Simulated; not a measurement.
input.yaml

```yaml
crystal:
  lattice:
    - [-1.8905954807, 1.5818652447, 1.2695389701]
    - [1.5818652447, -1.8905954807, 1.2695389701]
    - [3.2034257202, 3.2034257202, -1.8349789629]
  atoms:
    - { symbol: Zn, position: [0.9496996301, 0.0503003699, 1.0] }
    - { symbol: Zn, position: [0.8003003699, 0.1996996301, 0.5] }
hamiltonian:
  xc: r2scan
  pseudopotentials:
    kind: paw
    paw:
      Zn: "pseudopotentials/Zn.paw"
basis:
  ecutwfc: 500
  fft_grid_basis: typed
kpoints:
  mp_grid: { grid: [17, 17, 8], shift: [0, 0, 0] }
magnetization:
  spin_polarized: false
scf:
  occupations: { method: fermi_dirac, width: 0.1 }
  lower_state_search: "off"
output:
  stress: true
```

Terminal output

```
Warning: 4 symmetry operations that the atoms keep within the bar at which the run's group was sought (crystal.symmetry.tolerance 1.0e-5, or twice it) were not taken beside the 4 unitary ones that the detection took (of a slab, those that keep its plane). If the more symmetric cell is meant, write the vectors of crystal.lattice to more decimals, or, with the positions in fractional coordinates, give it by lengths and angles (which lays the cell in the standard orientation, to which the deck's other Cartesian keys then refer), with the lengths that are meant to be equal typed equal, the angles likewise, and each angle that the symmetry fixes typed at its exact value (of a frozen-density pass: in the run whose state it reads). The detection then takes those 4 too, where the atoms keep them as a group. The lattice (crystal.lattice as typed, or as saved on a frozen-density pass laid at its state's geometry) misses each of them by more than the tolerance, the farthest off changing a squared length by the fraction 7.5e-5. The run does not impose them: its cell is that one, or, where this deck is also told that its lattice was moved onto its group, that cell laid onto the operations that were taken. If the cell is strained on purpose, what lies past the tolerance is rightly left out.
Engine: dft, x86_64-unknown-linux-gnu
Pseudopotentials: kind: paw
Pseudopotential: Zn, paw, valence charge 12, recommended cutoff 500 eV (meta_gga) 
Functional definition: r2SCAN
  parameter k0 = 0.174
  parameter k1 = 0.065
  parameter a1 = 4.9479
  exchange = r2scan_x(k0 = k0, k1 = k1, a1 = a1)
  correlation = r2scan_c
Crystal: 2 atoms, lattice volume = 26.277 Å³
Basis set: ecut = 500 eV, 663 PW (Γ), exchange–correlation on 96×96×144 points (64 copies of the dense FFT grid, shifted against one another)
Bands: 16, of which v1, the nominal top of the filled ones, is band 12 counted from 1 (11 counted from 0)
Symmetry: 4 space group operations
Space group: C2/c (ITA 15), of the structure as read, at distance tolerance 3.0e-5 Å
k-points: 621 of 2312
Non-local potential: Zn, projectors of the file, l = 0: 2, l = 1: 2, l = 2: 3, l = 3: 1
PAW form: soft (Blöchl's): semilocal exchange-correlation on the pseudo side does not see the compensation charge
PAW frozen core: Zn, regenerated for the run's functional (the file was generated under x = pbe(κ = 0.804, μ = 0.2195149727645171), c = pbe(β = 0.06672455060314922))
PAW one-centre angular grid: Zn, 590 points (default); XC on 261 of its mesh's 2673 points in the sphere
Initial density: superposition of atomic densities (neutral atoms: chi_scale 0, normalization atom), corrected by the library's trained network
Initial wavefunctions: pseudopotential atomic-orbital guess
Functional: x = r2scan, c = r2scan; τ floored in thin density (d = 2e-4 eV/Å³)
SCF iter   1: F=-6651.201992 eV  HF=-6651.264693 eV  |F-HF|=6.27e-2  |Δ(HF+E_count)|=         —  Δρ=2.27e-2  dr2=6.55e-2  dr2_τ=3.46e-3  ethr=1.77e-3  ⟨swp⟩=5.1  Hψ=53302  notcnv=0
SCF iter   2: F=-6651.251202 eV  HF=-6651.256973 eV  |F-HF|=5.77e-3  |Δ(HF+E_count)|=   7.72e-3  Δρ=1.73e-3  dr2=4.30e-4  dr2_τ=2.91e-4  ethr=2.73e-4  ⟨swp⟩=2.0  Hψ=27275  notcnv=0
SCF iter   3: F=-6651.254073 eV  HF=-6651.254599 eV  |F-HF|=5.26e-4  |Δ(HF+E_count)|=   2.37e-3  Δρ=2.88e-3  dr2=1.10e-3  dr2_τ=2.61e-6  ethr=1.79e-6  ⟨swp⟩=3.0  Hψ=25846  notcnv=0
SCF iter   4: F=-6651.254262 eV  HF=-6651.254254 eV  |F-HF|=7.92e-6  |Δ(HF+E_count)|=   3.45e-4  Δρ=2.43e-4  dr2=6.52e-6  dr2_τ=1.73e-7  ethr=1.79e-6  ⟨swp⟩=2.0  Hψ=19890  notcnv=0
SCF iter   5: F=-6651.254270 eV  HF=-6651.254269 eV  |F-HF|=1.01e-6  |Δ(HF+E_count)|=   1.47e-5  Δρ=6.60e-5  dr2=4.97e-7  dr2_τ=1.40e-8  ethr=2.72e-8  ⟨swp⟩=2.1  Hψ=17828  notcnv=0
SCF iter   6: F=-6651.254270 eV  HF=-6651.254270 eV  |F-HF|=3.33e-8  |Δ(HF+E_count)|=   1.30e-6  Δρ=2.89e-5  dr2=1.04e-7  dr2_τ=6.49e-10  ethr=4.17e-10  ⟨swp⟩=5.4  Hψ=44536  notcnv=0
SCF iter   7: F=-6651.254270 eV  HF=-6651.254270 eV  |F-HF|=6.49e-10  |Δ(HF+E_count)|=   1.06e-8  Δρ=4.58e-6  dr2=2.78e-9  dr2_τ=2.92e-11  ethr=4.17e-10  ⟨swp⟩=4.6  Hψ=37979  notcnv=0
SCF 1 converged in 7 iterations: F = -6651.254270 eV  dr2 = 2.78e-9
SCF converged after 7 iterations
Free energy (F): -6651.254270 eV
Harris-Foulkes:  -6651.254270 eV  (|F-HF|=6.49e-10)
Internal energy: -6651.243876 eV  (E = F + TS)
E sigma→0 (E₀):  -6651.249073 eV
Entropy (-TS):   -0.010394 eV (-5.197 meV/atom)
Fermi energy:    13.447194 eV
--- Per-component energies (eV) ---
  E_band       = 133.923646
  E_kinetic    = 263.678793
  E_local      = -2885.175867  (includes V_loc(G=0)·N_el)
  E_nonlocal   = 1225.823834
  E_hartree    = 1219.719219
  E_xc         = -251.220307
  E_vxc        = -112.530692  (∫ρ·V_xc dr)
  E_paw        = -3690.187391  (= ΣΔE_a)
  E_vpaw       = -803.879937  (= ΣTr[D̂ρ^β])
  E_aug_tail   = -0.000115  (compensation charges beyond the density's cutoff)
  E_vtau       = 6.572692  (kinetic-family band-sum trace: ∫τ·v_τ [+ j·A + Jᵃ·Aᵃ] dr)
  E_ewald      = -2533.516805
  E_core_change = -0.365237  (= ΣΔE_core)
  E_smearing   = -0.010394  (= −TS)
  E_closure    = 0.000000  (closes the sum)
  Σ components = -6651.254270   (vs F -6651.254270, Δ=0.00e0)
--- Stress (GPa, compression-positive) ---
        7.989589       1.633652      -0.658043
        1.633652       7.989589      -0.658043
       -0.658043      -0.658043      12.072513
  P = ⅓ Tr σ = 9.3506 GPa (93.506 kbar)
```

Command:

```sh
dft run input.yaml --threads 1 --pin off --max-ram 3584MiB --backend cpu --events-out ev --progress --plain --runs-dir out
```

On 1 thread of Intel(R) Xeon(R) Platinum 8259CL CPU @ 2.50GHz (Skylake/Cascade Lake) (shared host) this took about 51 s of wall time and 51 s of CPU time.
